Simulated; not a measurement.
Single point with PBE, no spin polarisation. Cutoff 420 eV, PAW datasets, 8×8×4 Γ-centred k mesh, fermi-dirac filling (width 0.1 eV).

Computed maps in the lattice plane spanned by a (left to right, 4.93 Å, 15 points from zero) and b (bottom to top, 4.93 Å, 15 points from zero), 120° apart, at height 0.250 along c. The fields are smooth PAW ones with compensation charges, not the true ones near nuclei.

Valence density. Digits on a logarithmic scale: 0 up to 0.03 e/Å³, each further digit a factor of 1.6, 9 from 1.3 e/Å³ up:
```
112345676543211
123468998643211
234699999643222
346999999643333
458999998544444
569999996556665
679999976678876
668998666899986
556665568999986
444444579999975
333334689999864
222234689998643
111234678876432
111234566654321
011234566543211
```

ELF. Ten even steps from '0' (0.04) to '9' (0.80):
```
002333222333200
123434444343210
234356765343211
333568865333333
334689864334444
324788742344444
324666423445544
324554234432344
333333344200244
334433443070344
333334452002544
222234453235443
101134444444431
000134444444310
001233333333210
```

Q: The cell is SrBiAu. Which atoms lie within 0.2 Å of this plane, and where (fractions of a and b)?

A: Au at (0.33, 0.67), Bi at (0.67, 0.33). The whole cell:
```
CELL_PARAMETERS angstrom
4.93265 0.00000 0.00000
-2.46632 4.27180 0.00000
0.00000 0.00000 8.57852
ATOMIC_POSITIONS crystal
Sr 0.00000 0.00000 0.00000
Sr 0.00000 0.00000 0.50000
Au 0.33330 0.66670 0.25000
Au 0.66660 0.33330 0.75000
Bi 0.33330 0.66670 0.75000
Bi 0.66660 0.33330 0.25000
```

Origin: a known structure type with other elements, at an estimated volume, so it need not be a known compound.

Cost: the run behind this (6 atoms in its input) took 65 s (wall time) on one thread (processor not recorded). The program was a development build.
